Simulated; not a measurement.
# ThSb (WC type): response to moved atoms and strain

Aim: move atoms of ThSb (WC type) or strain its cell, and read the forces, the stress and the rise in energy. This structure was made by substitution into a known type, so it needn't be the compound's stable form.

Method: DFT PBEsol, scalar-relativistic, plane waves, PAW.

1 further run of the same task is left out (it didn't finish).

**1. The starting structure**

It takes space group P-6m2 (No. 187, hexagonal). Conventional cell: a = 4.173 Å, b = 4.173 Å, c = 4.144 Å, α = 90.00°, β = 90.00°, γ = 120.00°. Th (site symmetry -6m2) has 6 Sb at 3.18 Å as nearest neighbours. Sb (site symmetry -6m2) is surrounded by 6 Th at 3.18 Å.

As a file:

```cif
data_structure
_symmetry_space_group_name_H-M 'P-6m2'
_symmetry_Int_Tables_number 187
_cell_length_a 4.1731
_cell_length_b 4.1731
_cell_length_c 4.1444
_cell_angle_alpha 90.000
_cell_angle_beta 90.000
_cell_angle_gamma 120.000
_cell_volume 62.50
loop_
_atom_site_label
_atom_site_type_symbol
_atom_site_symmetry_multiplicity
_atom_site_Wyckoff_symbol
_atom_site_fract_x
_atom_site_fract_y
_atom_site_fract_z
_atom_site_occupancy
Th1 Th 1 a 0.00000 0.00000 0.00000 1
Sb1 Sb 1 f 0.66667 0.33333 0.50000 1
```

An earlier run at PBEsol left this cell at 31.252 Å³/atom and -0.03 GPa (8×8×8 mesh).

The changes: atom 1 (Th) moved 0.2 Å along y; strain e5 = +0.03, atoms carried along.

**2. Atom 1 (Th) moved 0.2 Å along y**

Contents of input.yaml:

```yaml
crystal:
  lattice:
    - [4.1730597357, 0.0, 0.0]
    - [-2.0865298679, 3.6139757426, 0.0]
    - [0.0, 0.0, 4.1444135531]
  atoms:
    - { symbol: Th, position: [0.0276703573, 0.0553407146, 0.0] }
    - { symbol: Sb, position: [0.6666666667, 0.3333333333, 0.5] }
basis:
  ecutwfc: 420
  ecutrho_ratio: 4
kpoints:
  mp_grid: { grid: [8, 8, 8] }
hamiltonian:
  xc: pbesol
scf:
  occupations: { method: gaussian, width: 0.05 }
output:
  forces: true
  stress: true
  eigenvalues: true
```

On the command line:

```bash
$ dft run input.yaml --threads 4 --pin off --max-ram 4096MiB --backend cpu --events-out ev --progress --plain --runs-dir out
```

Standard output, shortened:

```text
Warning: RAYON_NUM_THREADS=4 ignored (pool sized by the plan → 4); use --threads N
[...]
Pseudopotentials: kind: paw
Pseudopotential: Th, paw, valence charge 12, recommended cutoff 420 eV (normal), Th.paw
Pseudopotential: Sb, paw, valence charge 15, recommended cutoff 420 eV (normal), Sb.paw
Functional definition: PBEsol
[...]
Crystal: 2 atoms, lattice volume = 62.503 Å³
Basis set: ecut = 420 eV, 1195 PW (Γ), exchange–correlation on 60×60×60 points (8 copies of the dense FFT grid, shifted against one another)
Bands: 18, of which v1, the nominal top of the filled ones, is band 14 counted from 1 (13 counted from 0)
Symmetry: 4 space group operations
Space group: Amm2 (ITA 38), of the structure as read, at distance tolerance 4.0e-5 Å
k-points: 105 of 512 (time reversal used)
[...]
SCF iter   1: F=—  HF=-19465.609253 eV  |F-HF|=—  |Δ(HF+E_count)|=         —  Δρ=6.61e-3  dr2=2.14e-2  ethr=1.77e-3  ⟨swp⟩=5.7  Hψ=8592  notcnv=0
[...]
SCF iter   7: F=-19465.606249 eV  HF=-19465.606249 eV  |F-HF|=1.40e-9  |Δ(HF+E_count)|=   6.90e-8  Δρ=4.90e-6  dr2=1.82e-8  ethr=3.70e-10  ⟨swp⟩=7.6  Hψ=9219  notcnv=0
[...]
SCF converged after 7 iterations
Free energy (F): -19465.606249 eV
[...]
E sigma→0 (E₀):  -19465.604889 eV
Entropy (-TS):   -0.002720 eV (-1.360 meV/atom)
Fermi energy:    12.609469 eV
[...]
--- Forces (eV/Å), atoms counted from 1 ---
  atom   1  Th     0.00000000    -0.94175962     0.00000000
  atom   2  Sb    -0.00000000     0.94173329    -0.00000000
[...]
--- Stress (GPa, compression-positive) ---
        3.401821       0.000000       0.000000
        0.000000      -2.425861      -0.000000
        0.000000      -0.000000       1.180138
  P = ⅓ Tr σ = 0.7187 GPa (7.187 kbar)
--- Band table (eV; the first three rows and the last of 105) ---
  k-point 0: bands = ["-27.2256", "-15.4958", "-15.4858", "-15.4769", "-15.4565", "-15.4542", "-4.9773", "-4.9372", "-4.8924", "2.4673", "11.0375", "11.3619", "11.4132", "12.1355", "13.2923", "14.0879", "14.3326", "14.3903"]
[...]
```

It took 7.2 s on 4 threads of an x86-64 CPU, shared host; peak memory 0.5 GiB.

In short: volume 31.252 Å³/atom, pressure 0.72 GPa, metallic.

Forces on the atoms, as numbers:

| atom | x (eV/Å) | y (eV/Å) | z (eV/Å) |
| --- | --- | --- | --- |
| Th1 | 0.000 | -0.942 | 0.000 |
| Sb2 | 0.000 | 0.942 | 0.000 |

**3. Strain e5 = +0.03, atoms carried along**

Contents of input.yaml:

```yaml
crystal:
  lattice:
    - [4.1730597357, 0.0, 0.062595896]
    - [-2.0865298679, 3.6139757426, -0.031297948]
    - [0.0621662033, 0.0, 4.1444135531]
  atoms:
    - { symbol: Th, position: [0.0, 0.0, 0.0] }
    - { symbol: Sb, position: [0.6666666667, 0.3333333333, 0.5] }
basis:
  ecutwfc: 420
  ecutrho_ratio: 4
kpoints:
  mp_grid: { grid: [8, 8, 8] }
hamiltonian:
  xc: pbesol
scf:
  occupations: { method: gaussian, width: 0.05 }
output:
  forces: true
  stress: true
  eigenvalues: true
```

On the command line:

```bash
$ dft run input.yaml --threads 4 --pin off --max-ram 4096MiB --backend cpu --events-out ev --progress --plain --runs-dir out
```

Standard output, shortened:

```text
Warning: RAYON_NUM_THREADS=4 ignored (pool sized by the plan → 4); use --threads N
[...]
Pseudopotentials: kind: paw
Pseudopotential: Th, paw, valence charge 12, recommended cutoff 420 eV (normal), Th.paw
Pseudopotential: Sb, paw, valence charge 15, recommended cutoff 420 eV (normal), Sb.paw
Functional definition: PBEsol
[...]
Crystal: 2 atoms, lattice volume = 62.489 Å³
Basis set: ecut = 420 eV, 1195 PW (Γ), exchange–correlation on 60×60×60 points (8 copies of the dense FFT grid, shifted against one another)
Bands: 18, of which v1, the nominal top of the filled ones, is band 14 counted from 1 (13 counted from 0)
Symmetry: 2 space group operations
Space group: C2 (ITA 5), of the structure as read, at distance tolerance 4.0e-5 Å
k-points: 150 of 512 (time reversal used)
[...]
SCF iter   1: F=—  HF=-19465.699120 eV  |F-HF|=—  |Δ(HF+E_count)|=         —  Δρ=6.72e-3  dr2=2.16e-2  ethr=1.77e-3  ⟨swp⟩=5.8  Hψ=12331  notcnv=0
[...]
SCF iter   7: F=-19465.696301 eV  HF=-19465.696301 eV  |F-HF|=3.99e-9  |Δ(HF+E_count)|=   9.52e-8  Δρ=4.58e-6  dr2=1.48e-8  ethr=3.70e-10  ⟨swp⟩=7.6  Hψ=13212  notcnv=0
[...]
SCF converged after 7 iterations
Free energy (F): -19465.696301 eV
[...]
E sigma→0 (E₀):  -19465.694626 eV
Entropy (-TS):   -0.003349 eV (-1.675 meV/atom)
Fermi energy:    12.602948 eV
[...]
--- Forces (eV/Å), atoms counted from 1 ---
  atom   1  Th     0.00000000    -0.01914191     0.00000000
  atom   2  Sb    -0.00000000     0.01914284     0.00000000
[...]
--- Stress (GPa, compression-positive) ---
        0.112585       0.000000      -1.720821
        0.000000       0.056391      -0.000000
       -1.720822      -0.000000      -0.012373
  P = ⅓ Tr σ = 0.0522 GPa (0.522 kbar)
--- Band table (eV; the first three rows and the last of 150) ---
  k-point 0: bands = ["-27.2347", "-15.4762", "-15.4759", "-15.4598", "-15.4423", "-15.4422", "-4.9733", "-4.9160", "-4.9126", "2.4764", "11.2144", "11.2776", "11.2778", "12.1656", "13.3065", "14.2195", "14.2249", "14.3815"]
[...]
```

Wall time 9 s (4 threads of an x86-64 CPU, shared host); peak memory 0.54 GiB.

Result: volume 31.245 Å³/atom, pressure 0.05 GPa, metallic.

**4. The distortions side by side**

| change | change of free energy (meV/atom) | largest force (eV/Å) | largest change of stress (GPa) |
| --- | --- | --- | --- |
| atom 1 (Th) moved 0.2 Å along y | 50.05 | 0.942 | 3.39 |
| strain e5 = +0.03, atoms carried along | 5.03 | 0.019 | 1.72 |

Moving atom 1 by 0.20 Å meets a restoring force of 0.942 eV/Å along the move, a force constant of about 4.7 eV/Å². The strain e5 = +0.03 changes that stress component by -1.72 GPa (compression positive), a ratio of 57 GPa; that is a secant over a finite strain with the atoms carried along, not the elastic constant. No change lowers the energy by more than 0.5 meV/atom; other distortions weren't tried. Spin–orbit coupling is left out, though the cell holds Th; in elements this heavy it can shift levels and gaps by tenths of an eV.
